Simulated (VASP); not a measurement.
Input of a VASP 6.6.1 run:

Contents of INCAR:

```
PREC = Accurate
ENCUT = 520
EDIFF = 1E-7
ISMEAR = 0
SIGMA = 0.05
LREAL = F
LASPH = T
NELM = 150
ALGO = Fast
ISIF = 2
LWAVE = F
LCHARG = F
ISPIN = 2
MAGMOM = 1 0
LORBIT = 11
LMAXMIX = 6
GGA = PS
NBANDS = 20
```

The input KPOINTS:

```
Automatic mesh
0
Gamma
  10 10 10
```

File POSCAR:

```
CeS
1.0
    3.4048192895      0.0000000000      0.0000000000
    0.0000000000      3.4048192895      0.0000000000
    0.0000000000      0.0000000000      3.4048192895
Ce S
1 1
Direct
    0.0000000000      0.0000000000      0.0000000000
    0.5000000000      0.5000000000      0.5000000000
```

Potentials or basis: VASP PAW PBE potentials, release 64 (Ce, S).

Launch:

```bash
$ cat potpaw_PBE.64/Ce/POTCAR potpaw_PBE.64/S/POTCAR > POTCAR
$ mpirun -np 1 vasp_std > vasp.out
```

Task: Predict the site moments.

Result: Ce +1.01; S -0.03 μB.

Task: What does it give for the net moment?

Result: 1.21 μB per cell.

Caveat: the magnetic or orbital state may not be the lowest. The state reached can hang on the start; a lower one may exist.

Cost: the PBEsol single point behind this (2 atoms in its input) took 7 min on one MPI rank of AMD EPYC 7R43 (Zen 3). The host was shared with other jobs.
